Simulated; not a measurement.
# YPt3, a known structure type with other elements, at an estimated volume

```yaml
crystal:
  lattice:
    - [3.11696, 5.01217, 0.00061]
    - [3.16468, -5.04311, -0.11842]
    - [0.08090, -0.05300, -4.25344]
  atoms:
    - { symbol: Pt, position: [0.83172, 0.18395, 0.77235] }
    - { symbol: Pt, position: [0.15063, 0.80518, 0.29262] }
    - { symbol: Y, position: [0.33368, 0.61058, 0.76700] }
    - { symbol: Y, position: [0.62580, 0.35826, 0.22741] }
    - { symbol: Pt, position: [0.29505, 0.13442, 0.76912] }
    - { symbol: Pt, position: [0.68022, 0.87530, 0.22653] }
    - { symbol: Pt, position: [0.12918, 0.31394, 0.24785] }
    - { symbol: Pt, position: [0.87847, 0.69302, 0.74507] }
```

Method: r2SCAN, no spin polarisation; PAW, plane waves to 500 eV, 4×4×4 (shifted by 0.5, 0.5, 0 steps) mesh, fermi-dirac occupations (width 0.1 eV), atoms fixed.

Problem. Describe some of the short contacts.

Solution. Pt–Pt at 2.39 Å: least valence density 0.77 e/Å³ and ELF 0.31 there. Y–Pt at 2.57 Å: least valence density 0.46 e/Å³ and ELF 0.20 there. Both are smooth PAW fields, read partly inside the augmentation spheres.

Problem. Where is the largest force?

Solution. The largest is on Pt2: 4.44 eV/Å, components (2.33, 0.84, 3.69). It makes 171° with the line to a nearest neighbour, Pt8 at 2.39 Å, pointing away from it.

Problem. Is the cell too large or too small?

Solution. The pressure is 18.4 GPa (compression positive), so with the atoms held at these fractions the cell would first expand; the forces are large, so a full relaxation may end otherwise. The principal stresses 7.5, 13.4, 34.4 GPa differ, so its shape would change too.

Problem. Which element gives electrons and which takes them?

Solution. Bader charges in e: Y +1.75, Pt -0.65 to -0.49. In the mean Y gives up most and Pt takes most.

Problem. Is there a gap?

Solution. It is a metal, with about 4.5 states/eV a cell as the mean within 0.25 eV of the Fermi level, mostly Pt d (68 %) and Pt s (13 %).

Origin: a known structure type with other elements, at an estimated volume, so it need not be a known compound. Caveats: the k mesh is coarse if the cell is a metal; atoms or cell far from equilibrium.

Cost: the run behind this (8 atoms in its input) needed 1.9 min (wall time) on one thread (processor not recorded). The program was a development build.
